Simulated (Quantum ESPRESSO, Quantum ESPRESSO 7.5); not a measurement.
# graphene, 1 layer against a metal electrode, stepped through the charge of the slab

Wanted: a table for graphene, 1 layer against a metal electrode against the charge of the slab, and what can be fitted to it.

Calculated with Quantum ESPRESSO 7.5; plane-wave DFT, PBE, GBRV ultrasoft pseudopotentials (geometry by pw.x at PBE-D3(BJ), GBRV ultrasoft).

## (1) The starting structure

The cell holds 2 atoms: 2 C. Its edges and angles: a = 2.467 Å, b = 2.467 Å, c = 16.000 Å, α = 90.0°, β = 90.0°, γ = 120.0°. It derives from C. Vacuum lies along c.

Set-up: The slab is relaxed neutral under PBE-D3(BJ), then held. ESM with bc3: vacuum below and a metal electrode about 6 Å above the top atoms. Fermi-Dirac smearing of 0.004 Ry and a dense mesh. Charges are set per cell from the starting area.

Members 2, 3, 4.5, 6, 7 and 8 took the same steps and show in the table alone.

## (2) Variable-cell relaxation of the reference

What the set-up leaves free in this member is relaxed.

ref.relax.in reads:

```
&control
  prefix = 'ref.relax'
  outdir = './out'
  pseudo_dir = './pseudo'
  nstep = 80
  forc_conv_thr = 0.0004
  calculation = 'vc-relax'
  etot_conv_thr = 1e-06
/
&system
  ibrav = 0
  nat = 2
  ntyp = 1
  ecutwfc = 50
  ecutrho = 250
  vdw_corr = 'grimme-d3'
  dftd3_version = 4
  occupations = 'smearing'
  smearing = 'fd'
  degauss = 0.004
/
&electrons
  conv_thr = 1e-09
  mixing_beta = 0.4
  electron_maxstep = 120
  mixing_mode = 'plain'
/
&ions
/
&cell
  cell_dofree = '2Dxy'
  press_conv_thr = 0.3
/
ATOMIC_SPECIES
  C   12.0110  c_pbe_v1.2.uspp.F.UPF
CELL_PARAMETERS angstrom
  2.46700000000000 0.00000000000000 0.00000000000000
  -1.23350000000000 2.13648467113621 0.00000000000000
  0.00000000000000 0.00000000000000 16.00000000000000
ATOMIC_POSITIONS crystal
  C   0.666666666700 0.333333333300 0.500000000000
  C   0.333333333300 0.666666666700 0.500000000000
K_POINTS automatic
  12 12 1 0 0 0
```

Run with:

```console
> OMP_NUM_THREADS=1 mpirun -n 4 pw.x -nk 4 -in ref.relax.in > ref.relax.out
```

The log of the run:

```text
Program PWSCF v.7.5 starts
[citation notice left out]

     Parallel version (MPI & OpenMP), running on       4 processor cores
     Number of MPI processes:                 4
     Threads/MPI process:                     1

     MPI processes distributed on     1 nodes
[...]
Current dimensions of program PWSCF are:
     Max number of different atomic species (ntypx) = 10
     Max number of k-points (npk) =  40000
     Max angular momentum in pseudopotentials (lmaxx) =  4
     Message from routine setup:
     using ibrav=0 with symmetry is DISCOURAGED, use correct ibrav instead

     K-points division:     npool     =       4
     Subspace diagonalization in iterative solution of the eigenvalue problem:
     a serial algorithm will be used

     G-vector sticks info
     --------------------
     sticks:   dense  smooth     PW     G-vecs:    dense   smooth      PW
     Sum         379     301     91                37995    27293    4847

     Using Slab Decomposition

     bravais-lattice index     =            0
     lattice parameter (alat)  =       4.6620  a.u.
     unit-cell volume          =     569.0960 (a.u.)^3
     number of atoms/cell      =            2
     number of atomic types    =            1
     number of electrons       =         8.00
     number of Kohn-Sham states=            8
     kinetic-energy cutoff     =      50.0000  Ry
     charge density cutoff     =     250.0000  Ry
     scf convergence threshold =      1.0E-09
     mixing beta               =       0.4000
     number of iterations used =            8  plain     mixing
     energy convergence thresh.=      1.0E-06
     force convergence thresh. =      4.0E-04
     press convergence thresh. =      3.0E-01
     Exchange-correlation= SLA  PW   PBE  PBE
                           (   1   4   3   4   0   0   0)
     nstep                     =           80

     celldm(1)=   4.661954  celldm(2)=   0.000000  celldm(3)=   0.000000
     celldm(4)=   0.000000  celldm(5)=   0.000000  celldm(6)=   0.000000

     crystal axes: (cart. coord. in units of alat)
               a(1) = (   1.000000   0.000000   0.000000 )
               a(2) = (  -0.500000   0.866025   0.000000 )
               a(3) = (   0.000000   0.000000   6.485610 )

     reciprocal axes: (cart. coord. in units 2 pi/alat)
               b(1) = (  1.000000  0.577350 -0.000000 )
               b(2) = (  0.000000  1.154701  0.000000 )
               b(3) = (  0.000000 -0.000000  0.154188 )

     PseudoPot. # 1 for C  read from file:
     ./pseudo/c_pbe_v1.2.uspp.F.UPF
     Pseudo is Ultrasoft + core correction, Zval =  4.0
     Generated by new atomic code, or converted to UPF format
     Using radial grid of  721 points,  4 beta functions with:
                l(1) =   0
                l(2) =   0
                l(3) =   1
                l(4) =   1
     Q(r) pseudized with  8 coefficients,  rinner =    1.100   1.100   1.100

     atomic species   valence    mass     pseudopotential
     C                 4.00    12.01100     C ( 1.00)

     24 Sym. Ops., with inversion, found

   Cartesian axes

     site n.     atom                  positions (alat units)
         1        C      tau(   1) = (   0.5000000   0.2886751   3.2428050  )
         2        C      tau(   2) = (  -0.0000000   0.5773503   3.2428050  )

     --------------------------------------------
     DFT-D3 Dispersion Correction (3-body terms):
     --------------------------------------------
       Reference C6 values for interpolation:

         atom   Coordination number   C6
         C          0.000            98.23
         C          0.987            86.49
         C          1.998            58.72
         C          2.999            51.56
         C          3.984            36.41

       Values used:

         atom   Coordination number  R0_AB[au]  C6      C8
         C          3.304            2.750     48.48   1402.22
         C          3.304            2.750     48.48   1402.22

         Molecular C6 ( Ry / a.u.^6 ) =       193.93

     number of k points=    19  Fermi-Dirac smearing, width (Ry)=  0.0040
                       cart. coord. in units 2pi/alat
        k(    1) = (   0.0000000   0.0000000   0.0000000), wk =   0.0138889
        k(    2) = (   0.0000000   0.0962250   0.0000000), wk =   0.0833333
        k(    3) = (   0.0000000   0.1924501   0.0000000), wk =   0.0833333
        k(    4) = (   0.0000000   0.2886751   0.0000000), wk =   0.0833333
        k(    5) = (   0.0000000   0.3849002   0.0000000), wk =   0.0833333
        k(    6) = (   0.0000000   0.4811252   0.0000000), wk =   0.0833333
        k(    7) = (   0.0000000  -0.5773503   0.0000000), wk =   0.0416667
        k(    8) = (   0.0833333   0.1443376   0.0000000), wk =   0.0833333
        k(    9) = (   0.0833333   0.2405626   0.0000000), wk =   0.1666667
        k(   10) = (   0.0833333   0.3367877   0.0000000), wk =   0.1666667
[...]
k(   19) = (   0.3333333   0.5773503   0.0000000), wk =   0.0277778

     Dense  grid:    37995 G-vectors     FFT dimensions: (  24,  24, 160)

     Smooth grid:    27293 G-vectors     FFT dimensions: (  24,  24, 144)

     Estimated max dynamical RAM per process >      33.55 MB

     Estimated total dynamical RAM >     106.38 MB

     Initial potential from superposition of free atoms

     starting charge       7.9999, renormalised to       8.0000

     negative rho (up, down):  1.492E-04 0.000E+00
     Starting wfcs are    8 randomized atomic wfcs

     total cpu time spent up to now is        2.1 secs

     per-process dynamical memory:    31.3 Mb

     Self-consistent Calculation

     iteration #  1     ecut=    50.00 Ry     beta= 0.40
     Davidson diagonalization with overlap
     ethr =  1.00E-02,  avg # of iterations =  5.4

     negative rho (up, down):  7.953E-05 0.000E+00

     total cpu time spent up to now is        2.5 secs

     total energy              =     -23.00103251 Ry
     estimated scf accuracy    <       0.19488202 Ry

     iteration #  2     ecut=    50.00 Ry     beta= 0.40
[...]
negative rho (up, down):  9.186E-05 0.000E+00

[...]
total energy              =     -22.98785215 Ry
     estimated scf accuracy    <       0.03927353 Ry

     iteration #  3     ecut=    50.00 Ry     beta= 0.40
[...]
negative rho (up, down):  8.450E-05 0.000E+00

[...]
total energy              =     -22.99441095 Ry
     estimated scf accuracy    <       0.00092666 Ry

[...]
number of scf cycles    =   2
     number of bfgs steps    =   1

     enthalpy           old  =     -22.9944790023 Ry
     enthalpy           new  =     -22.9944814527 Ry

     CASE: enthalpy          _new < enthalpy          _old

     new trust radius        =       0.0013836688 bohr
     new conv_thr            =            1.0E-11 Ry

     new unit-cell volume =    568.46599 a.u.^3 (    84.23797 Ang^3 )
     density =      0.47353 g/cm^3

CELL_PARAMETERS (angstrom)
   2.465634143  -0.000000000   0.000000000
  -1.232817072   2.135301804   0.000000000
   0.000000000   0.000000000  16.000000000

ATOMIC_POSITIONS (crystal)
C                0.6666666667        0.3333333333        0.5000000000
C                0.3333333333        0.6666666667        0.5000000000

[...]
NEW-OLD atomic charge density approx. for the potential
     New effective cutoffs (rho, wfc):  250.12   50.05

     negative rho (up, down):  1.526E-05 0.000E+00

     total cpu time spent up to now is        6.0 secs

     per-process dynamical memory:    35.3 Mb

     Self-consistent Calculation

     iteration #  1     ecut=    50.00 Ry     beta= 0.40
     Davidson diagonalization with overlap
     ethr =  1.00E-06,  avg # of iterations =  2.0

     Threshold (ethr) on eigenvalues was too large:
     Diagonalizing with lowered threshold

     Davidson diagonalization with overlap
     ethr =  2.70E-09,  avg # of iterations =  1.2

     negative rho (up, down):  1.500E-05 0.000E+00

     total cpu time spent up to now is        6.6 secs

     total energy              =     -22.99448249 Ry
     estimated scf accuracy    <       0.00000022 Ry

[...]
iteration #  5     ecut=    50.00 Ry     beta= 0.40
[...]
negative rho (up, down):  1.461E-05 0.000E+00

[...]
End of self-consistent calculation

[...]
the Fermi energy is    -1.8870 ev

!    total energy              =     -22.99448249 Ry
     estimated scf accuracy    <          8.4E-13 Ry
     smearing contrib. (-TS)   =      -0.00015403 Ry
     internal energy E=F+TS    =     -22.99432846 Ry

     The total energy is F=E-TS. E is the sum of the following terms:
     one-electron contribution =    -170.63800185 Ry
     hartree contribution      =      86.67191388 Ry
     xc contribution           =      -7.26690865 Ry
     ewald contribution        =      68.25185904 Ry
     DFT-D3 Dispersion         =      -0.01319088 Ry

     convergence has been achieved in   5 iterations

     negative rho (up, down):  1.461E-05 0.000E+00

     Forces acting on atoms (cartesian axes, Ry/au):

     atom    1 type  1   force =     0.00000000    0.00000000    0.00000000
     atom    2 type  1   force =    -0.00000000   -0.00000000    0.00000000

     Total force =     0.000000     Total SCF correction =     0.000000

     Computing stress (Cartesian axis) and pressure

     negative rho (up, down):  1.461E-05 0.000E+00
          total   stress  (Ry/bohr**3)                   (kbar)     P=       -0.09
  -0.00000052  -0.00000000   0.00000000           -0.08       -0.00        0.00
  -0.00000000  -0.00000052   0.00000000           -0.00       -0.08        0.00
   0.00000000   0.00000000  -0.00000081            0.00        0.00       -0.12

     Energy error            =      1.0E-06 Ry
     Gradient error          =      2.0E-26 Ry/Bohr
     Cell gradient error     =      7.6E-02 kbar

     number of scf cycles    =   3
     number of bfgs steps    =   2

     enthalpy           old  =     -22.9944814527 Ry
     enthalpy           new  =     -22.9944824890 Ry

     CASE: enthalpy          _new < enthalpy          _old

     new trust radius        =       0.0001353916 bohr
     new conv_thr            =            1.0E-11 Ry

     new unit-cell volume =    568.43371 a.u.^3 (    84.23319 Ang^3 )
     density =      0.47356 g/cm^3

CELL_PARAMETERS (angstrom)
   2.465564137  -0.000000000   0.000000000
  -1.232782068   2.135241177   0.000000000
   0.000000000   0.000000000  16.000000000

ATOMIC_POSITIONS (crystal)
C                0.6666666667        0.3333333333        0.5000000000
C                0.3333333333        0.6666666667        0.5000000000

[...]
NEW-OLD atomic charge density approx. for the potential
     New effective cutoffs (rho, wfc):  250.14   50.06

     negative rho (up, down):  1.464E-05 0.000E+00

     total cpu time spent up to now is        7.9 secs

     per-process dynamical memory:    35.4 Mb

[...]
!    total energy              =     -22.99448250 Ry
[...]
Total force =     0.000000     Total SCF correction =     0.000000
[...]
Self-consistent Calculation

     iteration #  1     ecut=    50.00 Ry     beta= 0.40
     Davidson diagonalization with overlap
     ethr =  1.00E-06,  avg # of iterations = 18.4

     negative rho (up, down):  8.140E-05 0.000E+00

     total cpu time spent up to now is       10.3 secs

     total energy              =     -22.99865906 Ry
     estimated scf accuracy    <       0.20257003 Ry

[...]
iteration # 10     ecut=    50.00 Ry     beta= 0.40
[...]
negative rho (up, down):  1.562E-05 0.000E+00

[...]
End of self-consistent calculation

          k = 0.0000 0.0000 0.0000 (  3369 PWs)   bands (ev):

   -21.3879  -9.5038  -4.9318  -4.9318   1.3710   2.2221   2.5983   4.2212

          k = 0.0000 0.0963 0.0000 (  3391 PWs)   bands (ev):

   -21.2241  -9.3080  -5.5817  -5.2704   1.5940   2.4473   2.8257   4.4454

          k = 0.0000 0.1926 0.0000 (  3391 PWs)   bands (ev):

   -20.7343  -8.7258  -7.2174  -6.0630   2.2628   3.1214   3.5078   5.1155

          k = 0.0000 0.2888 0.0000 (  3391 PWs)   bands (ev):

   -19.9245  -9.3134  -7.7764  -6.9428   3.3754   4.2265   4.6438   5.3592

          k = 0.0000 0.3851 0.0000 (  3419 PWs)   bands (ev):

   -18.8067 -11.5144  -7.6760  -6.5100   3.0204   4.9195   5.8313   5.8415

          k = 0.0000 0.4814 0.0000 (  3413 PWs)   bands (ev):

   -17.4119 -13.6126  -8.1488  -5.0898   0.8892   5.5896   6.9307   7.8215

[...]
the Fermi energy is    -1.8867 ev

!    total energy              =     -22.99448188 Ry
     estimated scf accuracy    <          4.0E-12 Ry
     smearing contrib. (-TS)   =      -0.00015403 Ry
     internal energy E=F+TS    =     -22.99432785 Ry

     The total energy is F=E-TS. E is the sum of the following terms:
     one-electron contribution =    -170.64791782 Ry
     hartree contribution      =      86.67695632 Ry
     xc contribution           =      -7.26703264 Ry
     ewald contribution        =      68.25685735 Ry
     DFT-D3 Dispersion         =      -0.01319106 Ry

     convergence has been achieved in  10 iterations

     negative rho (up, down):  1.562E-05 0.000E+00

     Forces acting on atoms (cartesian axes, Ry/au):

     atom    1 type  1   force =     0.00000000    0.00000000    0.00000000
     atom    2 type  1   force =    -0.00000000   -0.00000000    0.00000000

     Total force =     0.000000     Total SCF correction =     0.000000

     Computing stress (Cartesian axis) and pressure

     negative rho (up, down):  1.562E-05 0.000E+00
          total   stress  (Ry/bohr**3)                   (kbar)     P=       -0.04
  -0.00000002  -0.00000000   0.00000000           -0.00       -0.00        0.00
  -0.00000000  -0.00000002   0.00000000           -0.00       -0.00        0.00
   0.00000000   0.00000000  -0.00000081            0.00        0.00       -0.12

[...]
=------------------------------------------------------------------------------=
   JOB DONE.
=------------------------------------------------------------------------------=
```

The job ended after 14 s (4 MPI ranks of Intel Xeon at 2.70GHz, shared host; peak memory 0.33 GiB).

Little changed from the start: no atom moved by 0.005 Å and no cell edge by 0.1 %.

 The last row is no step: it is a fresh SCF in the final cell with a new plane-wave basis, +0 meV from the row before.

Numbers from this step:

- free energy: -312.8559 eV
- energy at zero smearing: -312.8548 eV
- Fermi energy: -1.887 eV

(Part 1 of 3 ends here.)

[Logs are printed without paths, hosts, clocks, repeated set-up lines and the standing remarks that a program may print on its own settings, such as how far it seeks lower states.]

[Hosts, paths, dates, database ids (printed as entryN), source tags and the programs' standing remarks are cut or masked in the printed files.]

[Maps of the electrostatic potential energy from the unnamed code leave out the sawtooth potential of an applied field or a dipole correction, so their vacuum need not be flat; planar profiles and work functions include it.]
